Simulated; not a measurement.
**What a trial cell of Se3O2 relaxes into**

Method: DFT PBE, scalar-relativistic, plane waves, PAW.

The start puts Se3O2 on the anti-tetradymite structure type (R-3m, No. 166), with O in place of Bi, Se in place of Te, at a guessed volume.

The final relaxation ran on this input, with the default PAW datasets:

```yaml
crystal:
  lattice:
    - [1.6253591331, 0.938401533, 9.6378033666]
    - [-1.6253591331, 0.938401533, 9.6378033666]
    - [0.0, -1.876803066, 9.6378033666]
  atoms:
    - { symbol: Se, position: [0.0, 0.0, 0.0] }
    - { symbol: Se, position: [0.1977949217, 0.1977949217, 0.1977949217] }
    - { symbol: Se, position: [0.8022050783, 0.8022050783, 0.8022050783] }
    - { symbol: O, position: [0.3689438283, 0.3689438283, 0.3689438283] }
    - { symbol: O, position: [0.6310561717, 0.6310561717, 0.6310561717] }
basis:
  ecutwfc: 420
kpoints:
  mp_grid: { grid: [12, 12, 12] }
hamiltonian:
  xc: pbe
scf:
  occupations: { method: gaussian, width: 0.1 }
output:
  forces: true
  stress: true
  eigenvalues: true
  write_density: true
  write_potential: true
  elf: true
  volumetric_format: npy
relax:
  adjacent_minimum: "off"
  f_tol: 0.01
  max_steps: 80
  cell: { stress_tol: 0.05 }
```

Launched as:

```bash
dft run input.yaml --threads 1 --pin off --max-ram 2560MiB --backend cpu --events-out ev --progress --plain --runs-dir out
```

The run took 3.3 min on 1 thread of Intel(R) Xeon(R) 6975P-C (Granite Rapids), on a shared host, peak memory 0.73 GiB.

End of the output:

```
SCF converged after 7 iterations
Free energy (F): -17536.490645 eV
Harris-Foulkes:  -17536.490645 eV  (|F-HF|=3.64e-12)
Internal energy: -17536.479179 eV  (E = F + TS)
E sigma→0 (E₀):  -17536.484912 eV
Entropy (-TS):   -0.011467 eV (-2.293 meV/atom)
Fermi energy:    8.062096 eV
--- Per-component energies (eV) ---
  E_band       = -1232.720432
  E_kinetic    = 692.168694
  E_local      = -8607.612670  (includes V_loc(G=0)·N_el)
  E_nonlocal   = -1680.468499
  E_hartree    = 4132.451086
  E_xc         = -455.859551
  E_vxc        = -477.016005  (∫ρ·V_xc dr)
  E_paw        = -6054.226803  (= ΣΔE_a)
  E_vpaw       = 575.302950  (= ΣTr[D̂ρ^β])
  E_aug_tail   = 0.002793  (compensation charges beyond the density's cutoff)
  E_ewald      = -5562.934229
  E_smearing   = -0.011467  (= −TS)
  E_closure    = 0.000000  (closes the sum)
  Σ components = -17536.490645   (vs F -17536.490645, Δ=0.00e0)
--- Forces (eV/Å), atoms counted from 1 ---
  atom   1  Se     0.00000000     0.00000000     0.00000000
  atom   2  Se     0.00000000     0.00000000    -0.00056233
  atom   3  Se     0.00000000     0.00000000     0.00056233
  atom   4  O      0.00000000     0.00000000    -0.00342528
  atom   5  O      0.00000000     0.00000000     0.00342528
  max |Σ_I F_I| component: 4.34e-19 eV/Å
--- Stress (GPa, compression-positive) ---
       -0.008951       0.000000       0.000000
        0.000000      -0.008951       0.000000
        0.000000       0.000000       0.038240
  P = ⅓ Tr σ = 0.0068 GPa (0.068 kbar)
--- Relaxed structure (6 steps of the walk, 6 accepted, 2 SCFs on fresh bases) ---
  F+E_penalty+E_count = -17536.49064527 eV   max|allowed force component| = 3.425e-3 eV/Å   (the final SCF, on the basis selected at the relaxed cell)
  cell:  # Å, volume = 90.9099 Å³
    - [1.616424, 0.933243, 10.044076]
    - [-1.616424, 0.933243, 10.044076]
    - [0.000000, -1.866485, 10.044076]
  atoms:
    - { symbol: Se, position: [0.000000, 0.000000, 0.000000] }
    - { symbol: Se, position: [0.196841, 0.196841, 0.196841] }
    - { symbol: Se, position: [0.803159, 0.803159, 0.803159] }
    - { symbol: O, position: [0.367585, 0.367585, 0.367585] }
    - { symbol: O, position: [0.632415, 0.632415, 0.632415] }
```

Total energies depend on the potentials used, so only differences within one code and one set of settings carry meaning.

The result has space group R-3m (No. 166). Se on Wyckoff site a (1 atom of the primitive cell) has 6 O at 2.13 Å; Se on Wyckoff site c (2 atoms of the primitive cell) has 3 Se at 2.61 Å; O has 3 Se at 2.13 Å.

Against the elements it lies at 0.14 eV/atom. Energies over the elements count from the elements' standard structures at the same level (O₂ as a molecule), with no empirical corrections.

For metals, differences of a few meV/atom aren't resolved. Weakly bound directions are ill-defined at this level, which has no dispersion term.

A structure relaxed within its symmetry needn't be a true minimum.